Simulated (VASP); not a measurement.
Pd (an interface model): single point with r2SCAN

The system is Pd (an interface model).

```
Pd
1.0
     2.76562    0.00000    0.00000
    -1.38281    2.39510    0.00000
     0.00000    0.00000   11.34446
Pd
5
Direct
  0.00000 0.00000 0.00089
  0.33333 0.66667 0.20133
  0.66667 0.33333 0.40000
  0.00000 0.00000 0.59867
  0.33333 0.66667 0.79911
```

The cell was built by a generator and needn't be a form met in nature.

* Program: VASP 6.6.1
* Task: single point
* Functional: r2SCAN
* Potentials or basis: VASP PAW PBE potentials, release 64 (Pd)
* Cutoff: 520 eV
* k mesh: 19 × 19 × 7
* Occupations: methfessel-paxton, width 0.1 eV
* Spin: no spin polarisation

```
Pressure               : -0.4 GPa
Largest force          : 0.007 eV/Å
Band gap on the k mesh : none (metal or under the smearing width)
```

Forces on the atoms (eV/Å):
```
Pd   0.000  0.000 -0.006
Pd   0.000  0.000 -0.007
Pd   0.000  0.000  0.000
Pd   0.000  0.000  0.007
Pd   0.000  0.000  0.006
```

Stress tensor (GPa, compression positive):
```
-0.69  0.00  0.00
 0.00 -0.69  0.00
 0.00  0.00  0.06
```

Levels at points of the mesh, in eV from the Fermi level:
| k point | band 22 | band 23 | band 24 | band 25 | band 26 | band 27 | band 28 | band 29 |
| --- | --- | --- | --- | --- | --- | --- | --- | --- |
| (0.00, 0.00, 0.00) | -1.19 | -1.11 | -1.11 | -0.38 | -0.38 | -0.21 | -0.21 | -0.16 |

Run time: 18 min on 2 MPI ranks on Intel(R) Xeon(R) Platinum 8488C (Sapphire Rapids), on a shared host, peak memory 0.54 GiB a rank.

Caveat: the PAW data sets were made with another functional, which shifts forces and pressure a little.
